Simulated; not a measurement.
BaSrO2 as one 4-atom ordering (P4/mmm) on the rocksalt lattice, relaxed with r2SCAN, was run under altered settings. All numbers are computed, without spin polarisation but where a row says otherwise.

```xyz
4
Lattice="3.7996 0.0000 0.0000 0.0000 3.7996 0.0000 0.0000 0.0000 5.3685" Properties=species:S:1:pos:R:3 pbc="T T T"
Sr    0.0000    0.0000    0.0000
O     0.0000    0.0000    2.6842
Ba    1.8998    1.8998    2.6842
O     1.8998    1.8998    0.0000
```

The base run's other keys:
```yaml
kpoints:
  mp_grid: { grid: [4, 4, 4] }
hamiltonian:
  xc: pbe
scf:
  occupations: { method: fixed }
  n_extra_bands: 5
```

It takes 7 iterations with 1489 plane waves at 420 eV and 18 k points, and leaves a mean stress of +1.39 GPa. The gap over this mesh is 2.236 eV. It ran on 4 threads of Arm Neoverse V1, on a shared host.

Outcomes, with energy and stress as changes against the base:
```
                                                       setting            outcome  ΔF (meV/atom)  Δ mean stress (GPa)  gap on the mesh (eV)  iterations  wall time
                            kpoints.mp_grid.shift: [0, 0, 0.5]          converged           -0.3                -0.01                 2.314           7     0.63 s
                                                accuracy: high          converged            0.0                 0.00                 2.236          10     0.99 s
                               scf.occupations: gaussian 0.001          converged            0.0                 0.00                 2.236           7     0.81 s
                                         scf.n_extra_bands: 24          converged            0.0                 0.00                 2.236           7        1 s
                                          scf.n_extra_bands: 0          converged            0.0                 0.00                 2.236           7     0.71 s
                                              basis.xc_grid: 1          converged            0.0                 0.00                 2.236           7     0.75 s
                                         scf.mixing.beta: 0.05          converged            0.0                 0.00                 2.236          10     0.86 s
                   hamiltonian.xc: r2scan (cutoff then 500 eV)          converged              –                -1.38                 2.617           7      1.9 s
                                            basis.ecutwfc: 300  converged, warned           +222                -0.29                 2.246           7     0.57 s
                                                 accuracy: low          converged            0.0                 0.00                 2.236           7     0.78 s
                                        basis.ecutrho_ratio: 8          converged            0.0                 0.00                 2.236           7     0.87 s
                      scf.occupations: methfessel_paxton 0.001          converged            0.0                 0.00                 2.236           7     0.82 s
scf.occupations: cold 0.5 (narrowed to 0.30 eV by the program)          converged            0.0                 0.00                 2.236          10     0.97 s
                                            basis.ecutwfc: 160  converged, warned          +8462                -5.59                 2.133           9      0.4 s
                                               scf.max_iter: 2      not converged              –                    –                     –           2     0.57 s
```
A dash marks a value that wasn't obtained or can't be compared. Stress is positive in compression. The base took 0.79 s.

- kpoints.mp_grid.shift: [0, 0, 0.5]. The free energy moves by -0.3 meV an atom, the mean stress by -0.01 GPa and the gap on the mesh by +0.078 eV (to 2.314). The gap changes mostly because other points are sampled; a mesh that misses a band edge overestimates it.
- hamiltonian.xc: r2scan. The cutoff follows the functional, from 420 to 500 eV. The mean stress moves by -1.38 GPa and the gap on the mesh by +0.381 eV (to 2.617). It's another functional on the same cell, so totals aren't comparable.
- basis.ecutwfc: 300. 919 plane waves in place of 1489. The free energy moves by +222 meV an atom, the mean stress by -0.29 GPa and the gap on the mesh by +0.010 eV (to 2.246). The basis is too small: these are errors of the cutoff. Warned: cutoff below recommended.
- basis.ecutwfc: 160. 359 plane waves in place of 1489. The free energy moves by +8462 meV an atom, the mean stress by -5.59 GPa and the gap on the mesh by -0.103 eV (to 2.133). The basis is too small: these are errors of the cutoff. Warned: cutoff below recommended.
- scf.max_iter: 2. The run did not converge. It stopped after 2 iterations; the base needs 7. Nothing that it printed is a property of the solid. Error: did not converge after 2 iterations: dr2 = 7.28e-4 (threshold 1.00e-7), under the density mixer `msr1`, which `scf.mixing.algorithm: auto` chose by the deck's other keys (type `scf.mixing.algorithm: msr1` to keep it) […]

Within 1 meV an atom, 0.1 GPa and 0.005 eV of the base stay: accuracy: high; scf.occupations: gaussian 0.001; scf.n_extra_bands: 24; scf.n_extra_bands: 0; basis.xc_grid: 1; scf.mixing.beta: 0.05; accuracy: low; basis.ecutrho_ratio: 8; scf.occupations: methfessel_paxton 0.001; scf.occupations: cold 0.5.

The runs are scalar-relativistic, without spin-orbit coupling.
